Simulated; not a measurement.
## Structure optimisation: scandium, A15

Level of theory: DFT, PBE, plane waves (420 eV) with PAW, scalar-relativistic.

k-point mesh 5×5×5, Fermi-Dirac smearing 0.1 eV, no spin polarisation. Cell and atoms relax.

Starting structure:

```cif
data_structure
_symmetry_space_group_name_H-M 'P 1'
_symmetry_Int_Tables_number 1
_cell_length_a 5.8482
_cell_length_b 5.8482
_cell_length_c 5.8482
_cell_angle_alpha 90.000
_cell_angle_beta 90.000
_cell_angle_gamma 90.000
_cell_volume 200.02
loop_
_atom_site_label
_atom_site_type_symbol
_atom_site_fract_x
_atom_site_fract_y
_atom_site_fract_z
_atom_site_occupancy
Sc1 Sc 0.00000 0.00000 0.00000 1
Sc2 Sc 0.50000 0.50000 0.50000 1
Sc3 Sc 0.25000 0.00000 0.50000 1
Sc4 Sc 0.75000 0.00000 0.50000 1
Sc5 Sc 0.50000 0.25000 0.00000 1
Sc6 Sc 0.50000 0.75000 0.00000 1
Sc7 Sc 0.00000 0.50000 0.25000 1
Sc8 Sc 0.00000 0.50000 0.75000 1
```

Problem. The pressure at the start is 1.2 GPa. By how much does the volume change?

Solution. From 25.00 to 25.61 Å³ per atom, 2.4 %. The final cell has a = 5.895 Å.

Problem. How much energy does the relaxation gain?

Solution. 2.2 meV per atom.

Path of the relaxation (the plane waves are chosen anew near the end, which can shift the energy a little):

```tsv
step	E − E(final) (meV/atom)	V (Å³/atom)	P (GPa)	max force (eV/Å)
0	2.21	25.002	1.21	0.000
1	0.44	25.834	-0.44	0.000
2	0.08	25.605	-0.01	0.000
3	0.00	25.605	-0.01	0.000
```

Run time: the PBE relaxation behind this (8 atoms in its input) took 28 s of wall time on 2 threads (processor not recorded). The program was a development build.
